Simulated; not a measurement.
ZnSe built on the wurtzite prototype, relaxed with r2SCAN. It is hexagonal, P6_3mc (No. 186); conventional cell a = 4.000 Å, c = 6.569 Å, 22.75 Å³ an atom. Zn has 4 Se at 2.45–2.46 Å; Se has 4 Zn at 2.45–2.46 Å.

The axes x, y and z are those of this cell:
```
CELL_PARAMETERS angstrom
3.99978 0.00000 0.00000
-1.99989 3.46391 0.00000
0.00000 0.00000 6.56950
ATOMIC_POSITIONS crystal
Zn 0.33333 0.66667 0.00047
Zn 0.66667 0.33333 0.50047
Se 0.33333 0.66667 0.37453
Se 0.66667 0.33333 0.87453
```

Unstrained: With PBE the gap is 1.333 eV and direct, at Γ. r2SCAN gives a direct gap of 1.920 eV at Γ. The HSE06 gap is direct at Γ: 2.461 eV. Meshes: PBE 12×12×4, r2SCAN 12×12×4, HSE06 6×6×4. Strains are changes of length per length. After each strain the atoms were relaxed again with r2SCAN within the symmetry that the strain leaves, so tilts or polar shifts that break it weren't tested; points keep the names that they have in the unstrained zone. No spin polarisation and no zero-point or thermal motion.

(1) Apply epitaxial +5.99 % in the xy plane, free normal strain -3.23 %. How far does the gap move, against the unstrained cell?

## Answers

(1) PBE: the gap goes from 1.333 to 0.893 eV (-0.440 eV); with r2SCAN the top three valence levels at Γ, grouped 2+1 from the top over 91 meV, become 1+2 over 234 meV. r2SCAN: the gap goes from 1.920 to 1.441 eV (-0.479 eV). HSE06: the gap goes from 2.461 to 1.947 eV (-0.514 eV). The r2SCAN energy rises by 60.5 meV an atom.

Spin-orbit coupling is left out.

The meshes of the hybrids are coarse, so their gaps aren't converged to the digits shown.

The splittings at Γ are without spin-orbit coupling, which regroups them where it is of like size or larger.

Wall time of the runs with 4 atoms in the input: PBE single point (2 runs), 4.9 to 5.2 s each; r2SCAN single point (2 runs), 11 s each; HSE06 single point (2 runs), 1.9 to 2 min each. They ran on 2 to 4 threads of Intel Xeon 6975P-C (Granite Rapids), where recorded. Each time covers all that its run computed. Some hosts were shared with other jobs. The program was a development build.
